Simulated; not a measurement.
# C6H15GaO: the cost of one run

Method: PBE0-D4, def2-SVP first, then def2-TZVP; program: unnamed code, Gaussian basis.

114 further runs of the same task are left out: 1 that didn't finish, 113 set aside as unsound or not needed. Runs told in other sessions of the task aren't counted.

## (1) The system as given

The guess: 23 atoms, charge 0, spin multiplicity 1.

Atoms are counted from 1 here; the program's logs count them from 0.

Bond lengths: Ga1–C2 2.189 Å, Ga1–C3 2.041 Å, Ga1–C4 2.035 Å, Ga1–O5 1.906 Å, Ga1–C6 2.347 Å, C2–H9 1.104 Å, C2–H10 1.086 Å, C2–H11 1.094 Å, C3–H12 1.094 Å, C3–H13 1.092 Å, C3–H14 1.092 Å, C4–H15 1.092 Å, C4–H16 1.092 Å, C4–H17 1.093 Å, O5–C6 1.295 Å, C6–C7 1.510 Å, C6–C8 1.507 Å, C7–H18 1.091 Å and more. Angles: C2–Ga1–C3 111.0°, C2–Ga1–C4 106.3°, C2–Ga1–O5 90.5°, C2–Ga1–C6 57.4°, C3–Ga1–C4 127.9°, C3–Ga1–O5 108.6°, C3–Ga1–C6 113.4°, C4–Ga1–O5 105.9°, C4–Ga1–C6 116.9°, O5–Ga1–C6 33.5°, Ga1–C2–H9 88.0°, Ga1–C2–H10 140.0°, Ga1–C2–H11 104.9°, H9–C2–H10 103.8°, H9–C2–H11 106.3°, H10–C2–H11 107.9°, Ga1–C3–H12 112.6°, Ga1–C3–H13 110.2° and more.

Geometry (Å):

```xyz
23

Ga   -1.1964   -0.1702   -0.0548
C     0.6449   -1.1814   -0.6714
C    -2.0919    0.7519   -1.6398
C    -2.0592   -1.3640    1.3494
O    -0.1826    1.1244    0.9097
C     0.9362    0.6776    0.4352
C     1.5740    1.5126   -0.6495
C     1.8937    0.0841    1.4367
H     0.0725   -1.6381   -1.4977
H     1.6095   -0.9554   -1.1172
H     0.7940   -1.9708    0.0710
H    -1.3912    0.9692   -2.4507
H    -2.8826    0.1185   -2.0483
H    -2.5518    1.6945   -1.3341
H    -2.4831   -2.2646    0.9003
H    -1.3424   -1.6693    2.1151
H    -2.8720   -0.8327    1.8501
H     1.7768    2.4956   -0.2228
H     0.8737    1.6449   -1.4730
H     2.5067    1.0883   -1.0106
H     2.2829    0.9069    2.0379
H     1.3618   -0.5943    2.1005
H     2.7266   -0.4278    0.9643
```

Distances that are to change: Ga1–O5 1.91 Å, C2–C6 2.18 Å, Ga1–C2 2.19 Å.

## (2) Relaxing the guess with the reacting distances held

File hold/in.yaml:

```yaml
crystal:
  periodic: [false, false, false]
  atoms:
    - {symbol: Ga, position_ang: [-1.196400, -0.170200, -0.054800]}
    - {symbol: C, position_ang: [0.644900, -1.181400, -0.671400]}
    - {symbol: C, position_ang: [-2.091900, 0.751900, -1.639800]}
    - {symbol: C, position_ang: [-2.059200, -1.364000, 1.349400]}
    - {symbol: O, position_ang: [-0.182600, 1.124400, 0.909700]}
    - {symbol: C, position_ang: [0.936200, 0.677600, 0.435200]}
    - {symbol: C, position_ang: [1.574000, 1.512600, -0.649500]}
    - {symbol: C, position_ang: [1.893700, 0.084100, 1.436700]}
    - {symbol: H, position_ang: [0.072500, -1.638100, -1.497700]}
    - {symbol: H, position_ang: [1.609500, -0.955400, -1.117200]}
    - {symbol: H, position_ang: [0.794000, -1.970800, 0.071000]}
    - {symbol: H, position_ang: [-1.391200, 0.969200, -2.450700]}
    - {symbol: H, position_ang: [-2.882600, 0.118500, -2.048300]}
    - {symbol: H, position_ang: [-2.551800, 1.694500, -1.334100]}
    - {symbol: H, position_ang: [-2.483100, -2.264600, 0.900300]}
    - {symbol: H, position_ang: [-1.342400, -1.669300, 2.115100]}
    - {symbol: H, position_ang: [-2.872000, -0.832700, 1.850100]}
    - {symbol: H, position_ang: [1.776800, 2.495600, -0.222800]}
    - {symbol: H, position_ang: [0.873700, 1.644900, -1.473000]}
    - {symbol: H, position_ang: [2.506700, 1.088300, -1.010600]}
    - {symbol: H, position_ang: [2.282900, 0.906900, 2.037900]}
    - {symbol: H, position_ang: [1.361800, -0.594300, 2.100500]}
    - {symbol: H, position_ang: [2.726600, -0.427800, 0.964300]}
basis:
  gaussian: {orbitals: def2-SVP}
hamiltonian: {xc: pbe0, dispersion: d4}
relax: {f_tol: 0.04, max_steps: 150, escape_saddle: false, constraints: [{distance: [0, 4]}, {distance: [1, 5]}, {distance: [0, 1]}]}
```

Run with:

```sh
> dft run in.yaml --threads 4 --pin off --events-out ev --progress --plain --max-ram 46080MiB --backend cuda --devices 0, --max-vram 37GiB
```

**Question.** How long does this run take on 1 × a share of an NVIDIA H100 with 4 threads of AMD EPYC 7R13, shared host, and how much memory does it need?

About 18 s, with a peak of 1.1 GiB on the host.
